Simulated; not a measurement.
**Calculated coordination and Ta-181 quadrupole coupling for Ta₅N₆ at a changed volume**

Cell: a structure deposited in the COD, relaxed with PBE at fixed cell and then changed (volume scaled by 0.96, ions relaxed).

```xyz
22
Lattice="5.1060 0.0000 0.0000 -2.5530 4.4220 0.0000 0.0000 0.0000 10.2131" Properties=species:S:1:pos:R:3 pbc="T T T"
Ta    0.0000    2.9480    0.0000
Ta    2.5530    1.4740    5.1065
Ta    2.5530    1.4740    0.0000
Ta    0.0000    2.9480    5.1065
Ta    1.6649    0.0000    2.5533
Ta    0.8325    1.4419    7.6598
Ta   -0.8325    1.4419    2.5533
Ta    3.4411    0.0000    7.6598
Ta    1.7206    2.9801    2.5533
Ta   -1.7206    2.9801    7.6598
N     1.7047    0.0000    6.3403
N     0.8523    1.4763    1.2337
N    -0.8523    1.4763    6.3403
N     3.4014    0.0000    1.2337
N     1.7007    2.9457    6.3403
N    -1.7007    2.9457    1.2337
N    -1.7007    2.9457    3.8728
N     1.7007    2.9457    8.9794
N     3.4014    0.0000    3.8728
N    -0.8523    1.4763    8.9794
N     0.8523    1.4763    3.8728
N     1.7047    0.0000    8.9794
```

Atoms are numbered from 1 in the order listed; like atoms form one site, named after its first atom.

Computed with an electronic-structure code: DFT, PBE, plane waves and PAW, scalar-relativistic, 420 eV cutoff, Γ-centred 8×8×4 k-points, Fermi–Dirac smearing 0.05 eV.

Q(Ta-181) = 3170 mb.

Question: Order the Ta environments from the weakest to the strongest quadrupole coupling.
A. Ta1: 6 N at 2.10 Å
B. Ta5: 6 N at 2.14–2.18 Å

Answer: A (27.6 MHz, η = 0.00), B (557 MHz, η = 0.19).

An axis of threefold or higher order runs through Ta1, so V_zz lies along it and η is zero.

With no gap above 0.1 eV, as in a metal, the gradients converge slowly in k; expect changes of a tenth or more on a denser mesh. Without spin–orbit coupling the gradients at and beside Ta can be off by some per cent, at some sites by more. With these PAW files V_zz is typically within 2 to 3 % of all-electron values, but misses above 10 % occur on Ta. At this changed cell the PBE pressure is 21 GPa.

Time and hardware: the run behind this (22 atoms in its input) took 14 s of wall time on 4 threads of AMD EPYC 9R45 (Zen 5), with a peak memory of 1.4 GiB. Launch command: `dft run input.yaml --threads 4 --pin off --max-ram 8192MiB --backend cpu --events-out ev --progress --plain --runs-dir out`. The host was shared, so the time is rough. The program was a development build.
